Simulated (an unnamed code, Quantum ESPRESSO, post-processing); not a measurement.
# SrO(001): dielectric constant from slabs in a field, part 5 of 7

Wanted: electronic and ionic screening from finite-field slabs, the first being SrO(001), 5 layers.

Quantum ESPRESSO 7.5; plane-wave DFT, PBE, GBRV ultrasoft pseudopotentials; geometry by the unnamed code with PAW datasets.

So far. Step 6 (Potential by pp.x, 5 layers): The slope in the vacuum is 0.100 eV/Å for an applied 0.10 V/Å, as it should be. Step 7 (Clamped-ion dielectric constant from the field inside …): ε = 0.0999 / 0.0263 = 3.80.

### Step 10. Relaxation with pw.x, 5 layers: ions relaxed in a field of 0.1 V/Å

Then it is relaxed in the field: cations and anions move against each other.

n5.r1.in reads:

```
&control
  prefix = 'n5.r1'
  outdir = './out'
  pseudo_dir = './pseudo'
  nstep = 30
  forc_conv_thr = 5e-05
  calculation = 'relax'
  tefield = .true.
  dipfield = .true.
  etot_conv_thr = 1e-07
/
&system
  ibrav = 0
  nat = 10
  ntyp = 2
  ecutwfc = 40
  ecutrho = 200
  occupations = 'fixed'
  edir = 3
  emaxpos = 0.97
  eopreg = 0.04
  eamp = 0.00194469
/
&electrons
  conv_thr = 1e-10
  mixing_beta = 0.5
  electron_maxstep = 120
/
&ions
/
ATOMIC_SPECIES
  Sr  87.6200  sr_pbe_v1.uspp.F.UPF
  O   15.9990  o_pbe_v1.2.uspp.F.UPF
CELL_PARAMETERS angstrom
  3.67695526220000 0.00000000000000 0.00000000000000
  0.00000000000000 3.67695526220000 0.00000000000000
  0.00000000000000 0.00000000000000 26.40000000000000
ATOMIC_POSITIONS crystal
  Sr  0.000000000000 0.000000000000 0.304703409101
  O   0.500000000000 0.500000000000 0.306844455462
  Sr  0.500000000000 0.500000000000 0.401541621985
  O   -0.000000000000 0.000000000000 0.400680111226
  Sr  -0.000000000000 -0.000000000000 0.499999998144
  O   0.500000000000 0.500000000000 0.500000000552
  Sr  0.500000000000 0.500000000000 0.598458381692
  O   0.000000000000 0.000000000000 0.599319885494
  Sr  -0.000000000000 0.000000000000 0.695296590385
  O   0.500000000000 0.500000000000 0.693155545960
K_POINTS automatic
  6 6 1 0 0 0
```

Launch:

```
> OMP_NUM_THREADS=1 mpirun -n 8 pw.x -nk 2 -in n5.r1.in > n5.r1.out
```

Numbers of over 12 decimals in the logs are rounded to 6 here.

Log:

```text
[banner, memory and clock lines left out]
Program PWSCF v.7.5 starts
[citation notice left out]

[...]
bravais-lattice index     =            0
     lattice parameter (alat)  =       6.9484  a.u.
     unit-cell volume          =    2408.6695 (a.u.)^3
     number of atoms/cell      =           10
     number of atomic types    =            2
     number of electrons       =        80.00
     number of Kohn-Sham states=           40
     kinetic-energy cutoff     =      40.0000  Ry
     charge density cutoff     =     200.0000  Ry
     scf convergence threshold =      1.0E-10
     mixing beta               =       0.5000
     number of iterations used =            8  plain     mixing
     energy convergence thresh.=      1.0E-07
     force convergence thresh. =      5.0E-05
     Exchange-correlation= SLA  PW   PBE  PBE
                           (   1   4   3   4   0   0   0)
     nstep                     =           30

[...]
PseudoPot. # 1 for Sr read from file:
     ./pseudo/sr_pbe_v1.uspp.F.UPF
     Pseudo is Ultrasoft + core correction, Zval = 10.0
     Generated by new atomic code, or converted to UPF format
     Using radial grid of  883 points,  6 beta functions with:
                l(1) =   0
                l(2) =   0
                l(3) =   1
                l(4) =   1
                l(5) =   2
                l(6) =   2
     Q(r) pseudized with  6 coefficients,  rinner =    1.400   1.400   1.400
                                                       1.400   1.400

     PseudoPot. # 2 for O  read from file:
     ./pseudo/o_pbe_v1.2.uspp.F.UPF
     Pseudo is Ultrasoft + core correction, Zval =  6.0
     Generated by new atomic code, or converted to UPF format
     Using radial grid of  737 points,  5 beta functions with:
                l(1) =   0
                l(2) =   0
                l(3) =   1
                l(4) =   1
                l(5) =   2
     Q(r) pseudized with  8 coefficients,  rinner =    0.900   0.900   0.900
                                                       0.900   0.900

     atomic species   valence    mass     pseudopotential
     Sr               10.00    87.62000     Sr( 1.00)
     O                 6.00    15.99900     O ( 1.00)

     No symmetry found

[...]
number of k points=    20
[...]
Dense  grid:   115121 G-vectors     FFT dimensions: (  32,  32, 225)

     Smooth grid:    82233 G-vectors     FFT dimensions: (  27,  27, 216)

     Check: negative core charge=   -0.000002

     Initial potential from superposition of free atoms

     starting charge      79.8317, renormalised to      80.0000

     negative rho (up, down):  3.110E-01 0.000E+00

     Adding external electric field

     Computed dipole along edir(3) :
        Dipole                0.0000 Ry au,          0.0000 Debye
        Dipole field          0.0000 Ry au,

        E field amplitude [Ha a.u.]:  1.9447E-03
        Potential amp.        0.1863 Ry
        Total length         47.8932 bohr

     Starting wfcs are   85 randomized atomic wfcs

     Self-consistent Calculation

     iteration #  1     ecut=    40.00 Ry     beta= 0.50
     Davidson diagonalization with overlap
     ethr =  1.00E-02,  avg # of iterations =  1.0

     negative rho (up, down):  3.146E-01 0.000E+00

     Adding external electric field

     Computed dipole along edir(3) :
        Dipole                0.1178 Ry au,          0.2993 Debye
        Dipole field          0.0006 Ry au,

        E field amplitude [Ha a.u.]:  1.9447E-03
        Potential amp.        0.1274 Ry
        Total length         47.8932 bohr

     total energy              =    -511.73164591 Ry
     estimated scf accuracy    <       4.45221720 Ry

     iteration #  2     ecut=    40.00 Ry     beta= 0.50
[...]
negative rho (up, down):  3.185E-01 0.000E+00

[...]
Dipole                0.2118 Ry au,          0.5384 Debye
[...]
E field amplitude [Ha a.u.]:  1.9447E-03
[...]
total energy              =    -512.78914152 Ry
     estimated scf accuracy    <       3.71003661 Ry

     iteration #  3     ecut=    40.00 Ry     beta= 0.50
[...]
negative rho (up, down):  3.218E-01 0.000E+00

[...]
Dipole                0.0797 Ry au,          0.2025 Debye
[...]
E field amplitude [Ha a.u.]:  1.9447E-03
[...]
total energy              =    -513.38477028 Ry
     estimated scf accuracy    <       0.08095809 Ry

     iteration #  4     ecut=    40.00 Ry     beta= 0.50
[...]
negative rho (up, down):  3.249E-01 0.000E+00

[...]
Dipole                0.1256 Ry au,          0.3192 Debye
[...]
E field amplitude [Ha a.u.]:  1.9447E-03
[...]
total energy              =    -513.43556705 Ry
     estimated scf accuracy    <       0.13491036 Ry

     iteration #  5     ecut=    40.00 Ry     beta= 0.50
[...]
negative rho (up, down):  3.246E-01 0.000E+00

[...]
Dipole                0.1510 Ry au,          0.3837 Debye
[...]
E field amplitude [Ha a.u.]:  1.9447E-03
[...]
total energy              =    -513.43740288 Ry
     estimated scf accuracy    <       0.02848376 Ry

     iteration #  6     ecut=    40.00 Ry     beta= 0.50
[...]
negative rho (up, down):  3.250E-01 0.000E+00

[...]
Dipole                0.1479 Ry au,          0.3760 Debye
[...]
E field amplitude [Ha a.u.]:  1.9447E-03
[...]
total energy              =    -513.43863568 Ry
     estimated scf accuracy    <       0.00629683 Ry

[...]
iteration # 15     ecut=    40.00 Ry     beta= 0.50
[...]
negative rho (up, down):  3.254E-01 0.000E+00

[...]
Dipole                0.1505 Ry au,          0.3826 Debye
[...]
E field amplitude [Ha a.u.]:  1.9447E-03
[...]
total energy              =    -513.43956230 Ry
     estimated scf accuracy    <          2.0E-10 Ry

     iteration # 17     ecut=    40.00 Ry     beta= 0.50
[...]
negative rho (up, down):  3.254E-01 0.000E+00

[...]
Dipole                0.1505 Ry au,          0.3826 Debye
[...]
E field amplitude [Ha a.u.]:  1.9447E-03
[...]
total energy              =    -513.43956230 Ry
     estimated scf accuracy    <          1.3E-10 Ry

     iteration # 18     ecut=    40.00 Ry     beta= 0.50
[...]
negative rho (up, down):  3.254E-01 0.000E+00

[...]
Dipole                0.1505 Ry au,          0.3826 Debye
[...]
E field amplitude [Ha a.u.]:  1.9447E-03
[...]
End of self-consistent calculation

          k = 0.0000 0.0000 0.0000 ( 10189 PWs)   bands (ev):

   -30.9738 -30.7343 -30.5975 -30.3853 -30.2501 -13.9174 -13.7840 -13.5822
   -13.4307 -12.9495 -12.8447 -12.8053 -12.8053 -12.5762 -12.5762 -12.5312
   -12.5312 -12.4806 -12.2876 -12.2876 -12.1499 -12.1499 -12.0590 -11.8114
   -11.5731   0.7544   0.8147   1.2453   1.4120   1.6763   1.6763   1.7313
     1.7313   1.7707   1.8250   1.8250   1.9252   1.9252   2.1692   2.1692

          k = 0.0000 0.1667 0.0000 ( 10232 PWs)   bands (ev):

   -30.9634 -30.7237 -30.5847 -30.3773 -30.2418 -14.0931 -14.0021 -13.8246
   -13.7180 -13.4660 -13.0645 -12.7806 -12.7678 -12.5692 -12.5474 -12.5039
   -12.4050 -12.2979 -12.2735 -12.1376 -12.0698 -11.8001 -11.7397 -11.5821
   -11.4174   0.6393   0.6936   1.1439   1.1905   1.3093   1.3465   1.4211
     1.4359   1.4826   1.5449   1.5802   1.6434   1.6686   1.8132   1.9145

[...]
highest occupied level (ev):     2.1692

!    total energy              =    -513.43956230 Ry
     estimated scf accuracy    <          8.7E-12 Ry

     The total energy is the sum of the following terms:
     one-electron contribution =   -3822.58697287 Ry
     hartree contribution      =    1936.42783714 Ry
     xc contribution           =    -128.46240079 Ry
     ewald contribution        =    1501.18244148 Ry
     electric field correction =      -0.00046727 Ry

     convergence has been achieved in  18 iterations

     negative rho (up, down):  3.254E-01 0.000E+00

     Forces acting on atoms (cartesian axes, Ry/au):

     atom    1 type  1   force =     0.00000000    0.00000001    0.00202976
     atom    2 type  2   force =    -0.00000000    0.00000000   -0.00230892
     atom    3 type  1   force =    -0.00000001    0.00000001    0.00239176
     atom    4 type  2   force =    -0.00000000    0.00000000   -0.00231839
     atom    5 type  1   force =    -0.00000002   -0.00000002    0.00248602
     atom    6 type  2   force =     0.00000000   -0.00000000   -0.00249009
     atom    7 type  1   force =     0.00000001   -0.00000001    0.00234263
     atom    8 type  2   force =    -0.00000000    0.00000000   -0.00239824
     atom    9 type  1   force =     0.00000001    0.00000001    0.00226927
     atom   10 type  2   force =    -0.00000000    0.00000000   -0.00200380

     Total force =     0.007303     Total SCF correction =     0.000003

     BFGS Geometry Optimization
     Energy error            =      5.3E-05 Ry
     Gradient error          =      2.5E-03 Ry/Bohr

     number of scf cycles    =   1
     number of bfgs steps    =   0

     energy             new  =    -513.4395623045 Ry

     new trust radius        =       0.0024900864 bohr
     new conv_thr            =            1.0E-10 Ry

ATOMIC_POSITIONS (crystal)
Sr               0.0000000006        0.0000000011        0.3047440948
O                0.4999999997        0.5000000003        0.3067981741
Sr               0.4999999990        0.5000000010        0.4015895638
O               -0.0000000002        0.0000000004        0.4006336401
Sr              -0.0000000024       -0.0000000028        0.5000498293
O                0.5000000005        0.4999999999        0.4999500878
Sr               0.5000000019        0.4999999990        0.5985053388
O               -0.0000000000        0.0000000003        0.5992718138
Sr               0.0000000011        0.0000000008        0.6953420769
O                0.4999999998        0.5000000002        0.6931153806

[...]
NEW-OLD atomic charge density approx. for the potential

     Check: negative core charge=   -0.000002

     negative rho (up, down):  3.254E-01 0.000E+00

     Adding external electric field

     Computed dipole along edir(3) :
        Dipole                0.1509 Ry au,          0.3836 Debye
        Dipole field          0.0008 Ry au,

        E field amplitude [Ha a.u.]:  1.9447E-03
        Potential amp.        0.1109 Ry
        Total length         47.8932 bohr

[...]
!    total energy              =    -513.43960547 Ry
[...]
Total force =     0.004535     Total SCF correction =     0.000036
[...]
number of bfgs steps    =   1
[...]
energy             new  =    -513.4396054685 Ry
[...]
new trust radius        =       0.0027390951 bohr
[...]
!    total energy              =    -513.43962950 Ry
[...]
Total force =     0.001739     Total SCF correction =     0.000004
[...]
number of bfgs steps    =   2
[...]
energy             new  =    -513.4396294956 Ry
[...]
new trust radius        =       0.0020386903 bohr
[...]
!    total energy              =    -513.43963379 Ry
[...]
Total force =     0.000631     Total SCF correction =     0.000016
[...]
number of bfgs steps    =   3
[...]
energy             new  =    -513.4396337891 Ry
[...]
new trust radius        =       0.0004970640 bohr
[...]
!    total energy              =    -513.43963417 Ry
[...]
!    total energy              =    -513.43963526 Ry
[...]
Total force =     0.000159     Total SCF correction =     0.000002
[...]
number of bfgs steps    =  12
[...]
energy             new  =    -513.4396352625 Ry
[...]
new trust radius        =       0.0002938884 bohr
[...]
Self-consistent Calculation

     iteration #  1     ecut=    40.00 Ry     beta= 0.50
     Davidson diagonalization with overlap
     ethr =  1.00E-06,  avg # of iterations =  2.0

     Threshold (ethr) on eigenvalues was too large:
     Diagonalizing with lowered threshold

     Davidson diagonalization with overlap
     ethr =  3.27E-11,  avg # of iterations =  5.0

     negative rho (up, down):  3.254E-01 0.000E+00

     Adding external electric field

     Computed dipole along edir(3) :
        Dipole                0.1876 Ry au,          0.4769 Debye
        Dipole field          0.0010 Ry au,

        E field amplitude [Ha a.u.]:  1.9447E-03
        Potential amp.        0.0925 Ry
        Total length         47.8932 bohr

     total energy              =    -513.43963529 Ry
     estimated scf accuracy    <       0.00000003 Ry

[...]
iteration #  6     ecut=    40.00 Ry     beta= 0.50
[...]
negative rho (up, down):  3.254E-01 0.000E+00

[...]
Dipole                0.1876 Ry au,          0.4768 Debye
[...]
```

Hardware: 8 MPI ranks of Arm Neoverse N1, shared host.

Numbers from this step:

| Property | Result |
| --- | --- |
| free energy | -6985.7021 eV |
| dipole along the normal | 0.09931 e·Å |
| valence top, on the run's zero | 2.062 eV |

Against the field-free geometry the cations move by +0.0033 Å and the anions by -0.0033 Å along the field, on average.

### Step 11. Electrostatic potential, 5 layers

n5.r1.pot.in reads:

```
&inputpp
  prefix = 'n5.r1'
  outdir = './out'
  filplot = 'n5.r1.pot.dat'
  plot_num = 11
/
```

Launch:

```
> OMP_NUM_THREADS=1 mpirun -n 8 pp.x -in n5.r1.pot.in > n5.r1.pot.out
```

Numbers from this step:

- slope of the potential above: 0.1003 eV/Å
- upper vacuum line continued to the top atoms, over the valence top: 3.443 eV
- slope of the potential below: 0.09966 eV/Å
- lower vacuum line continued to the bottom atoms, over the valence top: 3.740 eV

The slope in the vacuum is 0.100 eV/Å for an applied 0.10 V/Å, as it should be.

### Step 12. Relaxed-ion response of the slab in a field, 5 layers

Numbers from this step:

* change of slope in the vacuum: 0.09992 eV/Å
* polarisability a cell: 14.31 Å³
* sheet polarisability 4πα/A: 13.30 Å
* change of slope inside: 0.001900 eV/Å
* dielectric constant: 52.58

Running mean over one layer period, set to zero at the slab's centre. Change of the potential energy, second field less first against z:

| z (Å) | change of the potential energy, second field less first (eV) |
| --- | --- |
| 0 | -0.131 |
| 1 | -0.477 |
| 2 | -0.454 |
| 3 | -0.354 |
| 4 | -0.254 |
| 5 | -0.158 |
| 6 | -0.0698 |
| 7 | -0.0134 |
| 8 | -0.0156 |
| 9 | -0.0246 |
| 10 | -0.0213 |
| 11 | -0.0115 |
| 12 | -0.00102 |
| 13 | -3.7e-4 |
| 14 | 8.7e-4 |
| 15 | 0.00680 |
| 16 | 0.0181 |
| 17 | 0.0282 |
| 18 | 0.0193 |
| 19 | 0.0130 |
| 20 | 0.0367 |
| 21 | 0.124 |
| 22 | 0.219 |
| 23 | 0.318 |
| 24 | 0.417 |
| 25 | 0.403 |
| 26 | 0.0305 |

With free ions the inner slope is small and wavy, so this ratio hangs on the window of the fit and is not taken as the result.

ε = 0.0999 / 0.0019 = 52.58.

### Step 13. Relaxation with the unnamed code, 9 layers

Level of this step: plane-wave DFT, PBE, unnamed-code PAW (unnamed code).

System of this step: SrO(001), 9 layers. The cell holds 18 atoms: 9 Sr and 9 O. Cell: a = 3.677 Å, b = 3.677 Å, c = 36.800 Å, α = 90.0°, β = 90.0°, γ = 90.0°. It derives from SrO. Vacuum lies along c.

input.yaml reads:

```yaml
crystal:
  lattice:
    - [3.6769552622, 0.0, 0.0]
    - [0.0, 3.6769552622, 0.0]
    - [0.0, 0.0, 36.8]
  atoms:
    - { symbol: Sr, position: [0.0, 0.0, 0.2173913043] }
    - { symbol: O, position: [0.5, 0.5, 0.2173913043] }
    - { symbol: Sr, position: [0.5, 0.5, 0.2880434783] }
    - { symbol: O, position: [0.0, 0.0, 0.2880434783] }
    - { symbol: Sr, position: [0.0, 0.0, 0.3586956522] }
    - { symbol: O, position: [0.5, 0.5, 0.3586956522] }
    - { symbol: Sr, position: [0.5, 0.5, 0.4293478261] }
    - { symbol: O, position: [0.0, 0.0, 0.4293478261] }
    - { symbol: Sr, position: [0.0, 0.0, 0.5] }
    - { symbol: O, position: [0.5, 0.5, 0.5] }
    - { symbol: Sr, position: [0.5, 0.5, 0.5706521739] }
    - { symbol: O, position: [0.0, 0.0, 0.5706521739] }
    - { symbol: Sr, position: [0.0, 0.0, 0.6413043478] }
    - { symbol: O, position: [0.5, 0.5, 0.6413043478] }
    - { symbol: Sr, position: [0.5, 0.5, 0.7119565217] }
    - { symbol: O, position: [0.0, 0.0, 0.7119565217] }
    - { symbol: Sr, position: [0.0, 0.0, 0.7826086957] }
    - { symbol: O, position: [0.5, 0.5, 0.7826086957] }
kpoints:
  mp_grid: { grid: [6, 6, 1] }
hamiltonian:
  xc: pbe
scf:
  occupations: { method: fixed }
  convergence: { dr2_threshold: 1.0e-09 }
efield:
  axis: 3
  dipole_correction: true
  ramp_position: 0.97
  ramp_width: 0.04
relax:
  f_tol: 0.003
output:
  write_potential: true
  write_density: true
  volumetric_format: npy
```

Launch:

```
> dft run input.yaml --threads 8 --pin off --max-ram 16384MiB --backend cpu --events-out ev --progress --plain --runs-dir out
```

Log:

```text
[...]
Crystal: 18 atoms, lattice volume = 497.536 Å³
Basis set: ecut = 420 eV, 9731 PW (Γ), exchange–correlation on 50×50×500 points (8 copies of the dense FFT grid, shifted against one another)
Bands: 90, of which v1, the nominal top of the filled ones, is band 72 counted from 1 (71 counted from 0)
Symmetry: 8 space group operations
k-points: 10 of 36
[...]
- { symbol: O, position: [0.5, 0.5, 0.500000] }
    - { symbol: Sr, position: [0.5, 0.5, 0.570556] }
    - { symbol: O, position: [0, 0.0, 0.570631] }
    - { symbol: Sr, position: [0, 0.0, 0.641116] }
    - { symbol: O, position: [0.5, 0.5, 0.640854] }
    - { symbol: Sr, position: [0.5, 0.5, 0.711750] }
    - { symbol: O, position: [0, 0.0, 0.712447] }
    - { symbol: Sr, position: [0, 0.0, 0.781226] }
    - { symbol: O, position: [0.5, 0.5, 0.779656] }
[key lines of the parts left out:]
SCF converged after 8 iterations
Free energy (F): -37030.798860 eV
Fermi energy:    3.615994 eV
Dipole field:    D = 0.000002 V/Å  (p = 0.000004 e·Å, saw-weighted, corrected)
Work function:   Φ+ = 3.6012 eV   Φ− = 3.6013 eV
```

The job ended after 63 s (8 threads; peak memory 1.9 GiB).

The steps of the relaxation:

| step | energy less that of the first step (eV) | largest force component (eV/Å) |
| --- | --- | --- |
| 1 | 0.0000 | 0.3953 |
| 2 | 0.1472 | 0.9826 |
| 3 | -0.0396 | 0.1583 |
| 4 | -0.0426 | 0.0094 |
| 5 | -0.0427 | 0.0012 |

Relaxation step 2 was tried and not accepted.

The atoms that moved most (Å):

| atom | dx | dy | dz | length |
| --- | --- | --- | --- | --- |
| O2 | 0.000 | 0.000 | 0.109 | 0.109 |
| O18 | 0.000 | 0.000 | -0.109 | 0.109 |
| Sr17 | 0.000 | 0.000 | -0.051 | 0.051 |
| Sr1 | 0.000 | 0.000 | 0.051 | 0.051 |
| O4 | 0.000 | 0.000 | -0.018 | 0.018 |
| O16 | 0.000 | 0.000 | 0.018 | 0.018 |
| O6 | 0.000 | 0.000 | 0.017 | 0.017 |
| O14 | 0.000 | 0.000 | -0.017 | 0.017 |

The relaxation lowers the energy by 2 meV an atom.

This step gave:

* free energy: -37030.7989 eV
* gap by band count: 2.513 eV
* dipole along the normal: 4.19e-6 e·Å
* valence top, on the run's zero: 3.616 eV
* vacuum level at the upper face over the valence top of the mesh: 3.601 eV
* vacuum level at the lower face over the valence top of the mesh: 3.601 eV

(Part 5 of 7 ends here.)

[Logs are printed without paths, hosts, clocks, repeated set-up lines and the standing remarks that a program may print on its own settings, such as how far it seeks lower states.]

[Hosts, paths, dates, database ids (printed as entryN), source tags and the programs' standing remarks are cut or masked in the printed files.]

[Maps of the electrostatic potential energy from the unnamed code leave out the sawtooth potential of an applied field or a dipole correction, so their vacuum need not be flat; planar profiles and work functions include it.]
